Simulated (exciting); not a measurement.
# AgAu (Fm-3m) in exciting: equation of state

Aim: energy against volume of AgAu in PBEsol, for its equilibrium volume and stiffness.

Everything below comes from runs of exciting sodium. Logs are shortened: lines on timing, memory, paths and dates and some standing lists are left out, and cuts for length are marked.

## 1. The structure

Symmetry: Fm-3m, No. 225, cubic system. The conventional cell has a = 5.168 Å, b = 5.168 Å, c = 5.168 Å, α = 90.00°, β = 90.00°, γ = 90.00°. Around Ag (site symmetry m-3m) lie 6 Au at 2.58 Å. Around Au (site symmetry m-3m) lie 6 Ag at 2.58 Å.

The cell was built by a generator and needn't be a form met in nature.

## 2. Equation of state, PBEsol, 16.21 Å³/atom (volume scaled by 0.94)

input.xml

```xml
<input>
  <title>AgAu</title>
  <structure speciespath="./" tshift="false">
    <crystal scale="1">
      <basevect>0.000000000000 4.782957641507 4.782957641507</basevect>
      <basevect>4.782957641507 0.000000000000 4.782957641507</basevect>
      <basevect>4.782957641507 4.782957641507 0.000000000000</basevect>
    </crystal>
    <species speciesfile="Ag.xml" rmt="2.3">
      <atom coord="0.500000000000 0.500000000000 0.500000000000"/>
    </species>
    <species speciesfile="Au.xml" rmt="2.3">
      <atom coord="0.000000000000 0.000000000000 0.000000000000"/>
    </species>
  </structure>
  <groundstate do="fromscratch" ngridk="9 9 9" rgkmax="9" gmaxvr="14" lmaxapw="10" lmaxmat="10" lmaxvr="8" xctype="GGA_PBE_SOL" stype="Fermi Dirac" swidth="0.00183747" nempty="18" ValenceRelativity="iora*" epsengy="1e-05" epspot="1e-05" maxscl="60" outputlevel="normal"/>
</input>
```

Potentials or basis: all-electron LAPW+lo, shipped species files, valence relativity iora*.

The run is started by

```console
$ OMP_NUM_THREADS=1 exciting_smp
```

INFO.OUT:

```text
================================================================================
EXCITING SODIUM started
[... 10 lines left out ...]

 Lattice vectors (cartesian) :
      0.0000000000      4.7829576415      4.7829576415
      4.7829576415      0.0000000000      4.7829576415
      4.7829576415      4.7829576415      0.0000000000

 Reciprocal lattice vectors (cartesian) :
     -0.6568305407      0.6568305407      0.6568305407
      0.6568305407     -0.6568305407      0.6568305407
      0.6568305407      0.6568305407     -0.6568305407

 Unit cell volume                           :     218.8364191914
 Brillouin zone volume                      :       1.1334960349

 Species :    1 (Ag)
     parameters loaded from                 :    Ag.xml
     name                                   :    silver
     nuclear charge                         :     -47.00000000
     electronic charge                      :      47.00000000
     atomic mass                            :  196631.69970000
     muffin-tin radius                      :       2.30000000
     # of radial points in muffin-tin       :     400

     atomic positions (lattice) :
       1 :   0.50000000  0.50000000  0.50000000

 Species :    2 (Au)
     parameters loaded from                 :    Au.xml
     name                                   :    gold
     nuclear charge                         :     -79.00000000
     electronic charge                      :      79.00000000
     atomic mass                            :  359048.05590000
     muffin-tin radius                      :       2.30000000
     # of radial points in muffin-tin       :     450

     atomic positions (lattice) :
       1 :   0.00000000  0.00000000  0.00000000

 Total number of atoms per unit cell        :       2

 Spin treatment                             :    spin-unpolarised

 Number of Bravais lattice symmetries       :      48
 Number of crystal symmetries               :      48

 k-point grid                               :       9    9    9
 Total number of k-points                   :      35
 k-point set is reduced with crystal symmetries

 R^MT_min * |G+k|_max (rgkmax)              :       9.00000000
 Species with R^MT_min                      :       1 (Ag)
 Maximum |G+k| for APW functions            :       3.91304348
 Maximum |G| for potential and density      :      14.00000000

 G-vector grid sizes                        :      32    32    32
 Total number of G-vectors                  :   10081

 Maximum angular momentum used for
     APW functions                          :      10
     computing H and O matrix elements      :      10
     potential and density                  :       8
     inner part of muffin-tin               :       2

 Total nuclear charge                       :    -126.00000000
 Total electronic charge                    :     126.00000000
 Total core charge                          :      76.00000000
 Total valence charge                       :      50.00000000

 Number of empty states                     :      18
 Total number of valence states             :      44

 Maximum Hamiltonian size                   :     268
 Maximum number of plane-waves              :     229
 Total number of local-orbitals             :      39

 Exchange-correlation type                  :      22
[... 23 lines left out ...]
+ SCF iteration number :    1                                                  +
++++++++++++++++++++++++++++++++++++++++++++++++++++++++++++++++++++++++++++++++
 Total energy                               :    -24330.73140389
 _______________________________________________________________
 Fermi energy                               :         0.40337044
 Kinetic energy                             :     27457.57991333
 Coulomb energy                             :    -51281.57842431
 Exchange energy                            :      -498.42541018
 Correlation energy                         :        -8.30748274

 DOS at Fermi energy (states/Ha/cell)       :        16.70741000

 Electron charges :
     core                                   :        76.00000000
     core leakage                           :         0.00154707
     valence                                :        50.00000000
     interstitial                           :         3.87527089
     charge in muffin-tin spheres :
                  atom     1    Ag          :        45.31147567
                  atom     2    Au          :        76.81325344
     total charge in muffin-tins            :       122.12472911
     total charge                           :       126.00000000

++++++++++++++++++++++++++++++++++++++++++++++++++++++++++++++++++++++++++++++++
+ SCF iteration number :    2                                                  +
++++++++++++++++++++++++++++++++++++++++++++++++++++++++++++++++++++++++++++++++
 Total energy                               :    -24349.92094412
 _______________________________________________________________
 Fermi energy                               :         0.37829157
 Kinetic energy                             :     27446.43533570
 Coulomb energy                             :    -51289.20867949
 Exchange energy                            :      -498.83745439
 Correlation energy                         :        -8.31014594

 DOS at Fermi energy (states/Ha/cell)       :         9.45826432

 Electron charges :
     core                                   :        76.00000000
     core leakage                           :         0.00149436
     valence                                :        50.00000000
     interstitial                           :         3.69131724
     charge in muffin-tin spheres :
                  atom     1    Ag          :        45.40916192
                  atom     2    Au          :        76.89952084
     total charge in muffin-tins            :       122.30868276
     total charge                           :       126.00000000

 RMS change in effective potential (target) :  0.381999E-01  ( 0.100000E-04)
 Absolute change in total energy   (target) :   19.1895      ( 0.100000E-04)
 Charge distance                   (target) :  0.465863E-02  ( 0.100000E-04)

++++++++++++++++++++++++++++++++++++++++++++++++++++++++++++++++++++++++++++++++
+ SCF iteration number :    3                                                  +
++++++++++++++++++++++++++++++++++++++++++++++++++++++++++++++++++++++++++++++++
 Total energy                               :    -24355.90477638
 _______________________________________________________________
 Fermi energy                               :         0.36982885
 Kinetic energy                             :     27442.47694733
 Coulomb energy                             :    -51291.11028611
 Exchange energy                            :      -498.96045453
 Correlation energy                         :        -8.31098306

 DOS at Fermi energy (states/Ha/cell)       :        10.30089945

 Electron charges :
     core                                   :        76.00000000
     core leakage                           :         0.00147554
     valence                                :        50.00000000
     interstitial                           :         3.62583760
     charge in muffin-tin spheres :
                  atom     1    Ag          :        45.43419728
                  atom     2    Au          :        76.93996512
     total charge in muffin-tins            :       122.37416240
     total charge                           :       126.00000000
[... 464 lines left out ...]
 DOS at Fermi energy (states/Ha/cell)       :        10.05913907

 Electron charges :
     core                                   :        76.00000000
     core leakage                           :         0.00146612
     valence                                :        50.00000000
     interstitial                           :         3.59768437
     charge in muffin-tin spheres :
                  atom     1    Ag          :        45.44693392
                  atom     2    Au          :        76.95538172
     total charge in muffin-tins            :       122.40231563
     total charge                           :       126.00000000

 RMS change in effective potential (target) :  0.268934E-08  ( 0.100000E-04)
 Absolute change in total energy   (target) :  0.609067E-06  ( 0.100000E-04)
 Charge distance                   (target) :  0.127053E-09  ( 0.100000E-04)

++++++++++++++++++++++++++++++++++++++++++++++++++++++++++++++++++++++++++++++++
+ SCF iteration number :   21                                                  +
++++++++++++++++++++++++++++++++++++++++++++++++++++++++++++++++++++++++++++++++
 Total energy                               :    -24357.40834844
 _______________________________________________________________
 Fermi energy                               :         0.35824477
 Kinetic energy                             :     27440.29342489
 Coulomb energy                             :    -51290.42694364
 Exchange energy                            :      -498.96378807
 Correlation energy                         :        -8.31104161

 DOS at Fermi energy (states/Ha/cell)       :        10.05913849

 Electron charges :
     core                                   :        76.00000000
     core leakage                           :         0.00146612
     valence                                :        50.00000000
     interstitial                           :         3.59768437
     charge in muffin-tin spheres :
                  atom     1    Ag          :        45.44693391
                  atom     2    Au          :        76.95538172
     total charge in muffin-tins            :       122.40231563
     total charge                           :       126.00000000

 RMS change in effective potential (target) :  0.696201E-09  ( 0.100000E-04)
 Absolute change in total energy   (target) :  0.983197E-06  ( 0.100000E-04)
 Charge distance                   (target) :  0.178079E-09  ( 0.100000E-04)

++++++++++++++++++++++++++++++++++++++++++++++++++++++++++++++++++++++++++++++++
| Convergency criteria checked for the last 2 iterations                       +
| Convergence targets achieved. Performing final SCF iteration                 +
++++++++++++++++++++++++++++++++++++++++++++++++++++++++++++++++++++++++++++++++
 Total energy                               :    -24357.40834866
 _______________________________________________________________
 Fermi energy                               :         0.35824477
 Kinetic energy                             :     27440.29342482
 Coulomb energy                             :    -51290.42694379
 Exchange energy                            :      -498.96378808
 Correlation energy                         :        -8.31104161

 DOS at Fermi energy (states/Ha/cell)       :        10.05913858

 Electron charges :
     core                                   :        76.00000000
     core leakage                           :         0.00146612
     valence                                :        50.00000000
     interstitial                           :         3.59768437
     charge in muffin-tin spheres :
                  atom     1    Ag          :        45.44693391
                  atom     2    Au          :        76.95538172
     total charge in muffin-tins            :       122.40231563
     total charge                           :       126.00000000

++++++++++++++++++++++++++++++++++++++++++++++++++++++++++++++++++++++++++++++++
[... 12 lines left out ...]
| EXCITING SODIUM stopped                                                      =
================================================================================
```

It took 2.6 min on 1 thread of Arm Neoverse N1, shared host; peak memory 0.13 GiB.

Results:

```
Free energy                                       : -662798.8497 eV
Band gap on the k mesh                            : none (metal or under the smearing width)
All electrons inside the program's atomic spheres : Ag 45.45; Au 76.96 (radii Ag 2.3, Au 2.3 bohr)
```

Caveat: the log's total energy holds no entropy term; the free energy is that total less TS from the occupations; the basis of Au and Ba changes in steps between geometries, so energy differences can be off by several meV.

(Part 1 of 2 ends here.)
